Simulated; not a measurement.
**LaC2 (I4/mmm): all-electron equation of state from a Python script**

A script is to give an all-electron equation of state; the system is LaC2 (I4/mmm).

Computed with an electronic-structure code, driven from Python. Level of theory: DFT PBEsol, all-electron LAPW.

### Step 1. The system

It takes space group I4/mmm (No. 139, tetragonal). Conventional cell: a = 3.934 Å, b = 3.934 Å, c = 6.572 Å, α = 90.00°, β = 90.00°, γ = 90.00°. La (site symmetry 4/mmm) has 10 C at 2.65 to 2.85 Å as nearest neighbours. C (site symmetry 4mm) is surrounded by 1 C at 1.27 Å.

No structure file is read: the coordinates are typed or built in the script.

### Step 2. Script

Contents of eos_lapw_lac2.py:

```python
"""All-electron equation of state of LaC2."""

import warnings

import dft as az
from ase.eos import EquationOfState
from ase.units import GPa
import numpy as np

SETTINGS = {
    "smearing": "fermi_dirac",
    "width_ev": 0.15,
    "tolerance": 1e-06,
    "max_iterations": 150,
    "xc": "PBEsol",
    "kmesh": (10, 10, 10),
}

VECTORS = np.array([
    [-1.967, 1.967, 3.286],
    [1.967, -1.967, 3.286],
    [1.967, 1.967, -3.286],
])
SITES = [
    ("La", [0.0, 0.0, 0.0]),
    ("C", [0.403, 0.403, 0.0]),
    ("C", [0.597, 0.597, 0.0]),
]


def on_lattice(cell):
    crystal = az.Crystal(lattice=az.Lattice.of(cell))
    for symbol, position in SITES:
        crystal = crystal.atom(symbol, position)
    return crystal


def main() -> None:
    warnings.simplefilter("ignore", az.DeckWarning)

    volumes, energies = [], []
    for scale in np.linspace(0.94, 1.06, 5):
        cell = VECTORS * scale ** (1 / 3)
        job = (
            on_lattice(cell).calculation()
            .occupations(SETTINGS["smearing"], width=SETTINGS["width_ev"])
            .scf(tolerance=SETTINGS["tolerance"], max_iterations=SETTINGS["max_iterations"], algorithm="density_mixing")
            .functional(SETTINGS["xc"])
            .kpoints(*SETTINGS["kmesh"])
            .pseudopotentials("all_electron", lapw=True)
        )
        summary = job.run(threads=1).report
        volumes.append(abs(np.linalg.det(cell)) / len(SITES))
        energies.append(summary["free_energy_ev"] / len(SITES))
        print(f"{scale:.3f} {volumes[-1]:9.4f} A^3/atom {energies[-1]:16.5f} eV/atom  (estimated basis error {1000 * summary['lapw_basis_errors']['total_ev_per_atom']:.2f} meV/atom)")
    v0, e0, bulk = EquationOfState(volumes, energies, eos="birchmurnaghan").fit()
    print(f"V0 = {v0:.4f} A^3/atom, B0 = {bulk / GPa:.1f} GPa")


if __name__ == "__main__":
    main()
```

### Step 3. The input behind the calls

The engine receives this input (first run):

```yaml
crystal:
  lattice:
    - [-1.9268458758435096, 1.9268458758435096, 3.218919953239335]
    - [1.9268458758435096, -1.9268458758435096, 3.218919953239335]
    - [1.9268458758435096, 1.9268458758435096, -3.218919953239335]
  atoms:
    - { symbol: La, position: [0.0, 0.0, 0.0] }
    - { symbol: C, position: [0.403, 0.403, 0.0] }
    - { symbol: C, position: [0.597, 0.597, 0.0] }
kpoints:
  mp_grid:
    grid: [10, 10, 10]
hamiltonian:
  xc: pbesol
  pseudopotentials:
    kind: all_electron
    lapw: {}
scf:
  max_iter: 150
  algorithm: density_mixing
  convergence:
    dr2_threshold: 1.0e-06
  occupations:
    method: fermi_dirac
    width: 0.15
```

### Step 4. Running it

Launch:

```
> python eos_lapw_lac2.py
```

**Question.** Where does the minimum lie against the volume typed, and how stiff is the crystal?

**Answer**, as computed:

| quantity | value |
| --- | --- |
| runs compared | 5 |
| range of energy | 27.31 meV/atom |
| lowest point, volume (Å³/atom) | 16.952 |
| equilibrium volume (fit) | 16.82 Å³/atom |
| bulk modulus (fit) | 126 GPa |

**Reading.** A third-order Birch-Murnaghan fit through the 5 points has its minimum at 16.82 Å³ an atom, 0.8 % below the typed cell, with a bulk modulus of 126 GPa and dB/dP = 4.1. From that minimum the energy rises by 20.0 meV an atom on the compressed side and 27.7 meV on the expanded side. Shape and fractional positions are held along the curve, so the bulk modulus is an upper value where they are free to relax. The smearing is wide enough that free energy and stress hold a thermal part of the electrons.

Cost: 6 timed runs behind this (inputs of 3 atoms) needed 2.8 to 15 min of wall time each (median 3.1 min), on one thread of Arm Neoverse V1. The hosts were shared, and the program was a development build.
